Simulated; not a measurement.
Structure search for Ti₂NbB₃

The calculation used an electronic-structure code, DFT PBE, scalar-relativistic, plane waves, PAW. Settings: cutoff 420 eV, Γ-centred meshes spaced at most about 0.3 Å⁻¹, and about 0.25 Å⁻¹ or finer for metals (2π included), Gaussian smearing. No spin polarisation.

Energies over the elements count from the elements' standard structures at the same level, with no fitted energy shifts.

Temperature and zero-point effects are left out. Larger cells and other orderings weren't all tried, so the list isn't exhaustive.

Invented guesses were relaxed alike, and ends that match in structure were merged. ΔE counts from the first row. Coordination counts B atoms around Nb and Ti (those within 1.25 times the shortest such distance or 1.15 times the sum of covalent radii; a plus sign parts nearer from farther groups; the shortest distance is added where it is long for a bond; a slash parts the counts of unlike sites). The ends were matched against large subsets of the Crystallography Open Database and the Materials Project, so a missing match doesn't prove that a structure is unreported.

| # | reached from | type and space group | atoms | Å³/atom | coordination | ΔE (meV/atom) | gap on mesh (eV) | in databases |
| --- | --- | --- | --- | --- | --- | --- | --- | --- |
| 1 | Eu2H3Br type (P-3m1) | P-3m1 (No. 164) | 6 | 11.8 | Ti 6, Nb 6 | 0 | 0.00 | no match |
| 2 | Li3Tl2Cd type (P4/mmm) | P4/mmm (No. 123) | 6 | 11.1 | Ti 8, Nb 8 | 389 | 0.00 | no match |
| 3 | Er2Mg3Ru type (P4/mmm) | P4/mmm (No. 123) | 6 | 11.6 | Ti 5, Nb 2+8 from 4.0 Å | 631 | 0.00 | no match |
| 4 | random cell | P4/mmm (No. 123) | 6 | 14.9 | Ti 8 from 3.3 Å/4+8, Nb 2 | 1259 | 0.00 | no match |
| 5 | random cell | P4/mmm (No. 123) | 6 | 13.1 | Ti 2/4, Nb 8+8 from 3.1 Å | 1593 | 0.00 | no match |

The lowest: Space group P-3m1 (No. 164), trigonal, a = 3.226 Å, c = 7.881 Å. Ti has 6 B at 2.27–2.28 Å, 9 Ti at 3.18–3.23 Å and 3 Nb at 3.24 Å; around Nb lie 6 B at 2.29 Å, 6 Nb at 3.23 Å and 6 Ti at 3.24 Å; B on a site of symmetry 3m has 3 Ti at 2.28 Å and 3 Nb at 2.29 Å; B on a site of symmetry -3m has 6 Ti at 2.27 Å. Its energy over the elements is −0.44 eV/atom. A negative formation energy is needed for stability but isn't enough: competing phases decide. An observed structure of this formula, if there is one, may be missing.

```cif
data_structure
_symmetry_space_group_name_H-M 'P-3m1'
_symmetry_Int_Tables_number 164
_cell_length_a 3.2259
_cell_length_b 3.2259
_cell_length_c 7.8808
_cell_angle_alpha 90.000
_cell_angle_beta 90.000
_cell_angle_gamma 120.000
_cell_volume 71.03
loop_
_atom_site_label
_atom_site_type_symbol
_atom_site_symmetry_multiplicity
_atom_site_Wyckoff_symbol
_atom_site_fract_x
_atom_site_fract_y
_atom_site_fract_z
_atom_site_occupancy
Ti1 Ti 2 d 0.66667 0.33333 0.66387 1
Nb1 Nb 1 a 0.00000 0.00000 0.00000 1
B1 B 2 d 0.66667 0.33333 0.17001 1
B2 B 1 b 0.00000 0.00000 0.50000 1
```

The second: Space group P4/mmm (No. 123), tetragonal, a = 3.000 Å, c = 7.375 Å. Ti has 8 B at 2.37–2.44 Å, 1 Ti at 2.41 Å, 1 Nb at 2.48 Å and 4 Ti at 3.00 Å; Nb is surrounded by 2 Ti at 2.48 Å, 8 B at 2.56 Å and 4 Nb at 3.00 Å; B on a site of symmetry 4mm has 1 B at 2.26 Å, 4 Ti at 2.37 Å and 4 Nb at 2.56 Å; B on a site of symmetry 4/mmm is surrounded by 2 B at 2.26 Å and 8 Ti at 2.44 Å. Counting B atoms around Nb and Ti, the first has Ti 6, Nb 6 and the second has Ti 8, Nb 8. Cells relaxed within their symmetry can be saddle points. Some structure types and database cells were kept out of the candidates from the start, so a known form may be missing.
